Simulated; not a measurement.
The numbers come from plane-wave PAW DFT: r2SCAN, no spin polarisation, 500 eV, 7×7×4 Γ-centred k points, methfessel-paxton occupations (width 0.1368 eV). Nothing was relaxed.

Computed maps in the lattice plane spanned by b (left to right, 4.51 Å, 14 points from zero) and c (bottom to top, 7.32 Å, 22 points from zero), 90° apart, at height 0.333 along a. The fields are smooth PAW ones with compensation charges, not the true ones near nuclei.

Valence density. Digits on a logarithmic scale: 0 up to 0.03 e/Å³, each further digit a factor of 1.6, 9 from 1.3 e/Å³ up:
```
34444332222223
44544433344333
45554445566544
55555556899765
55555568999976
55555579999996
54445579999996
44444569999986
43334457899865
33333445666654
33333344555544
33333345565544
43333456787654
44444457999965
54444569999986
55555569999986
55555568999976
55555556788765
45555445555544
44554433344334
34544332222223
34444322222222
```

ELF. Ten even steps from '0' (0.00) to '9' (0.75):
```
11111111111111
32223333344333
55555544444444
56556544566434
56556535677644
56666436899753
55555446899754
54334545787654
31112444566444
10000244333344
10000145444553
10000256555564
31111464433455
53334554211345
55445643000135
54445543000134
54444543100235
54545554333345
55555555433455
33333344444444
11111122222222
11111111000111
```

The cell is LuSnAu. Which atoms lie within 0.2 Å of this plane, and where (fractions of b and c)?

Sn at (0.67, 0.29), Au at (0.67, 0.70). The whole cell:
```xyz
6
Lattice="4.5060 0.0000 0.0000 -2.2530 3.9023 0.0000 0.0000 0.0000 7.3226" Properties=species:S:1:pos:R:3 pbc="T T T"
Sn   -0.0002    2.6017    2.1133
Sn    2.2528    1.3006    5.7746
Lu    0.0000    0.0000    7.2794
Lu    0.0000    0.0000    3.6181
Au   -0.0002    2.6017    5.1258
Au    2.2528    1.3006    1.4645
```

Origin: a known structure type with other elements, at an estimated volume, so it need not be a known compound.

Cost: the run behind this (6 atoms in its input) took 2.9 min of wall time on one thread (processor not recorded). The program was a development build.
